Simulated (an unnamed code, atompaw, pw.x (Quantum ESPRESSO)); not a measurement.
**What a changed setting does to a pw.x run (bcc F)**

Potential: PAW, atompaw 4.2.0.5, LDA (PW92); core [He], reference 2s2 2p5; waves: 2s (bound): rc 1.60 bohr; 2s channel at -1.85 Ry: rc 1.60 bohr; 2p (bound): rc 1.60 bohr; 2p channel at 3.25 Ry: rc 1.60 bohr; local part: vpsmatchnc scheme with l = 2 at 1 Ry, radius 1.20 bohr; core correction: smooth core density matched at 1.20 bohr; augmentation: besselshape compensation charge, radius 1.25 bohr; PAW radius 1.60 bohr; waves and projectors: custom polynom2 7 10 vanderbiltortho.

The reference run (k-mesh 18³, cutoffs 45/450 Ry, Fermi–Dirac 0.01 Ry, mixing_beta 0.4, conv_thr 1e-9, no spin) gives -0.22 GPa at 8.515 Å³/atom, where all-electron LAPW gives -0.20 GPa. This run, with its own iteration cap, changes conv_thr to 1.0, a wrong or extreme entry chosen on purpose.

```
&control
  calculation='scf', prefix='x', pseudo_dir='./', outdir='./tmp', tstress=.true., disk_io='none'
/
&system
  ibrav=0, nat=1, ntyp=1, ecutwfc=45, ecutrho=450, nbnd=11,
  occupations='smearing', smearing='fd', degauss=0.01
/
&electrons
  conv_thr=1, mixing_beta=0.4, electron_maxstep=70
/
ATOMIC_SPECIES
F 1.0 F.UPF
CELL_PARAMETERS angstrom
  -1.28639661 1.28639661 1.28639661
  1.28639661 -1.28639661 1.28639661
  1.28639661 1.28639661 -1.28639661
ATOMIC_POSITIONS crystal
F 0.0000 0.0000 0.0000
K_POINTS automatic
18 18 18 0 0 0
```

```bash
pw.x < F.scf.in > F.scf.out
```

How does the run end?

It converges in 1 iterations; the free energy moves by +1.9 meV/atom and the pressure by -38.74 GPa. The result is not a property of the crystal.

```
Message from routine setup:
     using ibrav=0 with symmetry is DISCOURAGED, use correct ibrav instead
     lattice parameter (alat)  =       4.2105  a.u.
     unit-cell volume          =      57.4621 (a.u.)^3
     number of electrons       =         7.00
     number of Kohn-Sham states=           11
     kinetic-energy cutoff     =      45.0000  Ry
     charge density cutoff     =     450.0000  Ry
     scf convergence threshold =      1.0E+00
     Exchange-correlation= SLA PW NOGX NOGC
     number of k points=   195  Fermi-Dirac smearing, width (Ry)=  0.0100
     iteration #  1     ecut=    45.00 Ry     beta= 0.40
     the Fermi energy is     0.6463 ev
!    total energy              =     -58.02736127 Ry
     estimated scf accuracy    <       0.00025373 Ry
     smearing contrib. (-TS)   =      -0.00851334 Ry
     The total energy is F=E-TS. E is the sum of the following terms:
     one-electron contribution =     -12.79844891 Ry
     hartree contribution      =      12.60829966 Ry
     xc contribution           =      -9.19082483 Ry
     ewald contribution        =     -36.67771284 Ry
     one-center paw contrib.   =     -11.96016102 Ry
     convergence has been achieved in   1 iterations
          total   stress  (Ry/bohr**3)                   (kbar)     P=     -389.55
     Message from routine punch:
     Nothing written, as per user request (disk_io='none')
```

The run took about 2.2 s on one core of a shared host (AMD EPYC 9R45 96-Core Processor, 96 threads, 376 GiB, load 20).

The version of Quantum ESPRESSO was 7.5.
